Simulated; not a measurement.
Runs of the program on InRh. The cell holds a sheet with vacuum, 2 atoms: a = 4.427 Å, b = 4.427 Å, c = 23.800 Å, α = 90.00°, β = 90.00°, γ = 120.00°. The cell was built by a generator and needn't be a form met in nature.

| task | level | cutoff (eV) | basis error allowed | work function (eV) |
| --- | --- | --- | --- | --- |
| single point | PBE | 315 | 0.001 eV/atom | 4.66 |
| single point | PBE | 293 | 0.002 eV/atom | 4.66 |
| single point | PBEsol | 292 | 0.002 eV/atom | 4.78 |
| projected density of states | PBE | 293 | 0.002 eV/atom | 4.66 |
| single point | LDA | 292 | 0.002 eV/atom | (a) |

Alike in all rows: potentials or basis all-electron LAPW, scalar-relativistic; no spin polarisation; cell as given; k mesh 7 × 7 × 1; smearing fermi-dirac 0.05 eV.

Q: Fill in the values left out.

A: (a) 5.03.

Caveats: spin-orbit coupling is left out, which moves the levels of the heavy elements (some runs); the density of states is complete only up to the lowest level of the last band computed (some runs).

The runs don't all hold the same shells in valence.

Cost: 5 timed runs behind this (inputs of 2 atoms) took 26 to 98 s of wall time each (median 27 s), on 4 threads of Intel Xeon at 2.5 GHz (Skylake/Cascade Lake). Among them: PBEsol single point, 26 s; PBE single point (2 runs), 27 to 35 s each. Each time covers all that its run computed. The hosts were shared, and the program was a development build.
